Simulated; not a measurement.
# SiP2: the cost of one run

Program: an electronic-structure code. Level of theory: DFT LDA, scalar-relativistic, plane waves, PAW, and further levels as typed in the inputs. These are calculated values, not measurements.

### 1 The structure to begin with

It takes space group Pa-3 (No. 205, cubic). Conventional cell: a = 5.704 Å, b = 5.704 Å, c = 5.704 Å, α = 90.00°, β = 90.00°, γ = 90.00°. Si (site symmetry -3) has 6 P at 2.40 Å as nearest neighbours. Around P (site symmetry 3) lie 1 P at 2.16 Å and 3 Si at 2.40 Å.

As a file:

```cif
data_structure
_symmetry_space_group_name_H-M 'Pa-3'
_symmetry_Int_Tables_number 205
_cell_length_a 5.7040
_cell_length_b 5.7040
_cell_length_c 5.7040
_cell_angle_alpha 90.000
_cell_angle_beta 90.000
_cell_angle_gamma 90.000
_cell_volume 185.58
loop_
_atom_site_label
_atom_site_type_symbol
_atom_site_symmetry_multiplicity
_atom_site_Wyckoff_symbol
_atom_site_fract_x
_atom_site_fract_y
_atom_site_fract_z
_atom_site_occupancy
Si1 Si 4 a 0.00000 0.00000 0.00000 1
P1 P 8 c 0.39047 0.39047 0.39047 1
```

### 2 Single point: SiP2, no spin

input.yaml

```yaml
crystal:
  lattice:
    - [5.704, 0.0, 0.0]
    - [0.0, 5.704, 0.0]
    - [0.0, 0.0, 5.704]
  atoms:
    - { symbol: Si, position: [0.0, 0.0, 0.0] }
    - { symbol: Si, position: [0.5, 0.0, 0.5] }
    - { symbol: Si, position: [0.5, 0.5, 0.0] }
    - { symbol: Si, position: [0.0, 0.5, 0.5] }
    - { symbol: P, position: [0.39047, 0.39047, 0.39047] }
    - { symbol: P, position: [0.10953, 0.60953, 0.89047] }
    - { symbol: P, position: [0.89047, 0.10953, 0.60953] }
    - { symbol: P, position: [0.60953, 0.89047, 0.10953] }
    - { symbol: P, position: [0.60953, 0.60953, 0.60953] }
    - { symbol: P, position: [0.89047, 0.39047, 0.10953] }
    - { symbol: P, position: [0.10953, 0.89047, 0.39047] }
    - { symbol: P, position: [0.39047, 0.10953, 0.89047] }
scf:
  occupations: { method: gaussian, width: 0.1 }
output:
  eigenstates: { nscf_kmesh: { grid: [12, 12, 12] } }
hamiltonian:
  xc: lda
kpoints:
  mp_grid: { grid: [4, 4, 4] }
```

Started as:

```sh
dft run input.yaml --threads 2 --pin off --max-ram 5120MiB --backend cpu --events-out ev --progress --plain --runs-dir out
```

What time and memory should one allow on 2 threads of Intel Xeon Platinum 8375C at 2.90GHz (Ice Lake), shared host?

About 24 s, with a peak of 0.71 GiB.
